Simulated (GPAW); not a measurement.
VO2:

```
CELL_PARAMETERS angstrom
2.49321 -1.52839 0.00000
2.49321 1.52839 0.00000
-0.00245 0.00000 3.51595
ATOMIC_POSITIONS crystal
V 0.00000 0.00000 0.00000
O 0.68790 0.68790 0.28890
O 0.31210 0.31210 0.71110
```

The cell comes from a database or a generator and needn't be the stable form of this composition.

Base run:

```yaml
Program: GPAW 26.7.0
Functional: PBE
Potentials_or_basis: GPAW PAW data sets (gpaw-data 1.2.1)
Cutoff: 800 eV
Basis: pw
k_mesh: 7 × 7 × 5
Occupations: gaussian, width 0.05 eV
Spin: collinear spin, zero start
Starting_moments: "[0.0, 0.0, 0.0] μB"
Hubbard_terms: V d U = 7 eV
```

Its results: band gap on the k mesh none (metal or under the smearing width); pressure 27.1 GPa; net moment 0.00 μB per cell; largest force 3.439 eV/Å.

The run is repeated on the same cell with these changes: spin from collinear spin, zero start to collinear spin, random start; moments at the start from [0.0, 0.0, 0.0] to [-1.14, 0.0, 0.0]. What comes out?

Band gap on the k mesh 1.34 eV, indirect (least direct gap 1.78 eV); pressure 29.2 GPa; net moment -1.00 μB per cell; site moments V -1.14; O +0.07 μB; largest force 3.197 eV/Å.

Caveats: forces of over 1 eV/Å show positions far from the minimum, so gaps and moduli don't describe the material at rest; the pressure on the cell as given is tens of GPa (some runs); an odd mesh through Γ misses points on the zone boundary, where band edges often lie (some runs).

Cost: of two timed runs behind this (PBE+U single point; inputs of 3 atoms), the shorter took 85 s of wall time and the longer 2.6 min, on one thread of Intel Xeon 6975P-C (Granite Rapids). The hosts were shared with other jobs, which can slow a run.
